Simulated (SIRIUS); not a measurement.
**Hf2S under changes of volume**

One of the cells (24.800 Å³/atom); the others are scaled copies at fixed shape and fractional positions:

```xyz
3
Lattice="3.7496 0.0000 0.0000 0.0000 3.7496 0.0000 0.0000 0.0000 5.2919" Properties=species:S:1:pos:R:3 pbc="T T T"
Hf    1.8748    1.8748    0.0000
Hf    1.8748    1.8748    2.6459
S     0.0000    0.0000    2.6459
```

The cell was built by a generator and needn't be a form met in nature.

* Program: SIRIUS 7.10.0
* Functional: PBE
* Potentials or basis: PseudoDojo 0.4.1 PBE standard (scalar relativistic)
* Cutoff: 807 eV
* Density cutoff: 3227 eV
* k mesh: 7 × 7 × 5
* Occupations: fermi-dirac, width 0.05 eV
* Spin: no spin polarisation

| volume (Å³/atom) | energy over the lowest point (meV/atom) | pressure (GPa) |
| --- | --- | --- |
| 22.855 | 3.28 | 1.9 |
| 23.341 | 0.00 | 0.5 |
| 23.827 | 0.45 | -0.7 |
| 24.800 | ? | ? |
| 25.286 | 22.86 | -4.1 |
| 25.773 | 36.77 | -5.1 |

What does the run at 24.800 Å³/atom give?

Energy over the lowest point 12.01 meV/atom; pressure -3.0 GPa.

Worked out: A Birch-Murnaghan fit of order 3 (a polynomial in V^(-2/3)) to the other rows has its minimum at 23.52 Å³/atom with B0 = V·E''(V) = 59 GPa (rough, since the energies scatter) at fixed shape and positions, which overstates the stiffness. It gives 12.07 meV/atom at 24.800 Å³/atom, against the run's 12.01, and -dE/dV = -3.0 GPa, against -3.0.

Energies are extrapolated to zero smearing.

Timing: 6 timed runs behind this (PBE single point; inputs of 3 atoms) took 67 to 96 s of wall time each (median 86 s), on one thread of Arm Neoverse V1. The hosts were shared, so the times are rough.
